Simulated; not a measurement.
Mg2SO as one 4-atom ordering (P3m1) on the wurtzite lattice, relaxed with r2SCAN: 9 runs in a PAW code, each a construction of maximally localised Wannier functions. It is trigonal, P3m1 (No. 156); conventional cell a = 3.627 Å, c = 5.923 Å, 16.87 Å³ an atom. O is surrounded by 4 Mg at 1.95–2.15 Å; S is surrounded by 4 Mg at 2.33–2.45 Å; Mg is surrounded by 1 O at 1.95 Å and 3 S at 2.33 Å; Mg is surrounded by 3 O at 2.15 Å and 1 S at 2.45 Å. Simulation only: spin-unpolarised, and no claim that this is the phase found in nature.

```xyz
4
Lattice="3.6272 0.0000 0.0000 -1.8136 3.1412 0.0000 0.0000 0.0000 5.9230" Properties=species:S:1:pos:R:3 pbc="T T T"
O     1.8136    1.0471   -0.0008
S     0.0000    2.0941    2.9415
Mg    1.8136    1.0471    3.9694
Mg    0.0000    2.0941    0.4937
```

Windows count from the top of the filled bands; a dash means that no such window was set (without an outer window there is no disentanglement). Rows marked drawn have settings drawn at random (some not listed).

| functional | SCF mesh | trial orbitals | functions | mesh | window (eV) | frozen (eV) | settings | Ω total (Å²) | Ω invariant (Å²) | largest spread (Å²) | least projectability | interpolation miss of the model's filled bands (eV, to the nearest computed level) |
| --- | --- | --- | --- | --- | --- | --- | --- | --- | --- | --- | --- | --- |
| PBE | 6×6×4 | O s, O p, S s, S p | 8 | 6×6×4 | – | – | chosen | 8.41 | 7.05 | 1.37 | 0.91 | 0.019 |
| PBE | 6×6×4 | O s, O p, S s, S p | 8 | 6×6×2 | – | – | chosen | 8.20 | 6.83 | 1.33 | 0.91 | 0.109 |
| PBE | 6×6×4 | O s, O p, S s, S p | 8 | 12×12×4 | – | – | chosen | 8.60 | 7.24 | 1.39 | 0.91 | 0.012 |
| PBE | 6×6×4 | O p, S p | 6 | 6×6×4 | – | – | chosen | 8.55 | 8.47 | 1.93 | 0.88 | 0.019 |
| r2SCAN | 6×6×4 | O s, O p, S s, S p | 8 | 6×6×4 | – | – | chosen | 8.19 | 6.82 | 1.34 | 0.92 | 0.014 |
| r2SCAN | 6×6×4 | O p, S p | 6 | 6×6×4 | – | – | chosen | 8.30 | 8.24 | 1.87 | 0.89 | 0.014 |
| HSE06 | 6×6×4 | O s, O p, S s, S p | 8 | 6×6×4 | – | – | chosen | 8.12 | 6.77 | 1.32 | 0.93 | – |
| HSE06 | 6×6×4 | O p, S p | 6 | 6×6×4 | – | – | chosen | 8.26 | 8.20 | 1.87 | 0.89 | – |
| PBE | 6×6×4 | O p, S p | 6 | 4×4×4 | – | – | drawn | 8.22 | 8.13 | 1.90 | 0.88 | 0.095 |

A dash in the last column means that the miss wasn't evaluated.

For O s, O p, S s, S p with PBE the spread goes 8.20 Å² (6×6×2), 8.41 Å² (6×6×4), 8.60 Å² (12×12×4): finite differences on a coarse mesh understate it.

Time and hardware: 9 timed runs behind this (inputs of 4 atoms) took 2.8 s to 1.9 min of wall time each (median 5.5 s), on 4 threads of Arm Neoverse V1. Launch command: `dft run input.yaml --threads 4 --pin off --max-ram 3686MiB --backend cpu --events-out ev --progress --plain --runs-dir out`. The hosts were shared, and the program was a development build.
